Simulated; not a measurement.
## Structures of BeSb3: which is lowest?

Plane-wave DFT with scalar-relativistic PAW potentials, cutoff 420 eV, Γ-centred meshes chosen by cell and gap, Gaussian smearing with energies taken to zero width. Every cell was relaxed (cell and atoms) in a run of its own, within the symmetry of its start. Functional: PBE.

Relaxed structures (starts from databases or built by putting these elements on another compound's sites):
A. P6/mmm, 4 atoms in the computed cell, a = 5.209 Å, c = 4.631 Å; sites (symmetry × multiplicity) Be 6/mmm × 1, Sb -6m2 × 2 + 6/mmm × 1; start: built
B. I4/mmm, 4 atoms in the computed cell, a = 4.269 Å, c = 10.648 Å; sites (symmetry × multiplicity) Be 4/mmm × 2, Sb -4m2 × 4 + 4/mmm × 2; start: built
C. Pm-3m, 4 atoms in the computed cell, a = 4.964 Å; sites (symmetry × multiplicity) Be m-3m × 1, Sb 4/mm.m × 3; start: built

Task: Rank them by energy. Could pressure change the order?

Result:
| structure | group | E − E(lowest) (meV/atom) | V (Å³/atom) | gap on mesh (eV) |
| --- | --- | --- | --- | --- |
| C | Pm-3m | 0.0 | 30.57 | 0.00 |
| A | P6/mmm | 12.0 | 27.21 | 0.00 |
| B | I4/mmm | 33 | 24.25 | 0.00 |

C is lowest, 12 meV/atom under A. A is denser by 3.36 Å³/atom, so pressure favours it: ΔE/ΔV, with ΔE in eV and 1 eV/Å³ = 160.2 GPa, gives about 0.6 GPa for equal enthalpy if both cells were rigid, a rough figure since the two compress differently. Other structures may lie lower than all of these, and vibrations aren't counted.

Spin-orbit coupling is left out, which matters for the bands of heavy elements.

Cost: 3 timed runs behind this (PBE cell relaxation; inputs of 4 atoms) took 21 s to 10 min of wall time each, on one thread of Arm Neoverse V1 or Intel Xeon Platinum 8259CL (Skylake/Cascade Lake). Launch command: `dft run input.yaml --threads 1 --pin off --max-ram 2560MiB --backend cpu --events-out ev --progress --plain --runs-dir out`. The hosts were shared, so the times are rough. The program was a development build.
